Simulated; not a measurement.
Method: DFT PBE, scalar-relativistic, plane waves, PAW. All cells share a 420 eV cutoff and Γ-centred k meshes spaced at most about 0.3 Å⁻¹ (about 0.25 or finer for metals, 2π included). No spin polarisation.

These are static total energies at zero pressure.

Two forms of Zr₂NbC₂ were relaxed alike.

1.

```xyz
10
Lattice="3.4632 0.0000 0.0000 -1.7316 2.9992 0.0000 0.0000 0.0000 15.4560" Properties=species:S:1:pos:R:3 pbc="T T T"
Zr    0.0000    1.9995   14.2374
Zr    1.7316    0.9997    6.5095
Zr    1.7316    0.9997    1.2185
Zr    0.0000    1.9995    8.9465
Nb    0.0000    1.9995    3.8640
Nb    1.7316    0.9997   11.5920
C     0.0000    0.0000    3.8640
C     0.0000    0.0000   11.5920
C     0.0000    0.0000    0.0000
C     0.0000    0.0000    7.7280
```

2.

```xyz
5
Lattice="-2.1311 2.1311 4.2899 2.1311 -2.1311 4.2899 2.1311 2.1311 -4.2899" Properties=species:S:1:pos:R:3 pbc="T T T"
Zr    0.0000    0.0000    2.7974
Zr    0.0000    0.0000    5.7823
Nb    0.0000    0.0000    0.0000
C     0.0000    2.1311    2.1449
C     2.1311    0.0000    2.1449
```

Problem. Which would you expect to be lower, and how large is the difference?

Solution. Cell 1 is lower, by 0.44 eV/atom. Cell 1 has space group P6_3/mmc (No. 194), 16.1 Å³/atom and no gap on its mesh; cell 2 has space group I4/mmm (No. 139), 15.6 Å³/atom and no gap. Counting C atoms around Nb and Zr (those within 1.25 times the shortest such distance or 1.15 times the sum of covalent radii, 1.27 where that leaves under three; the shortest distance is added where it exceeds 1.18 times the sum of covalent radii), cell 1 has Zr 3, Nb 3 and cell 2 has Zr 4, Nb 8 from 3.0 Å. The lower one is the more open, so pressure narrows the difference. In cell 1, around Zr lie 3 C at 2.34 Å, 3 Zr at 3.15 Å, 3 Nb at 3.32 Å and 3 C at 3.32 Å; Nb is surrounded by 3 C at 2.00 Å and 6 Zr at 3.32 Å; around C on a site of symmetry -6m2 lie 3 Nb at 2.00 Å; 1 more site not described. In cell 2, around Zr lie 4 C at 2.23 Å, 1 Nb at 2.80 Å, 1 Zr at 2.98 Å, 4 Zr at 3.28 Å and 4 Nb at 3.36 Å; Nb is surrounded by 2 Zr at 2.80 Å, 8 C at 3.02 Å and 8 Zr at 3.36 Å; around C lie 4 Zr at 2.23 Å, 4 C at 3.01 Å and 4 Nb at 3.02 Å. Both come from invented guesses. The lowest form computed isn't among them: it has space group P-3m1 (No. 164), 14.7 Å³/atom and lies 0.49 eV/atom below the best shown.

Cells relaxed within their symmetry can be saddle points. Some structure types and database cells were kept out of the candidates from the start, so a known form may be missing.
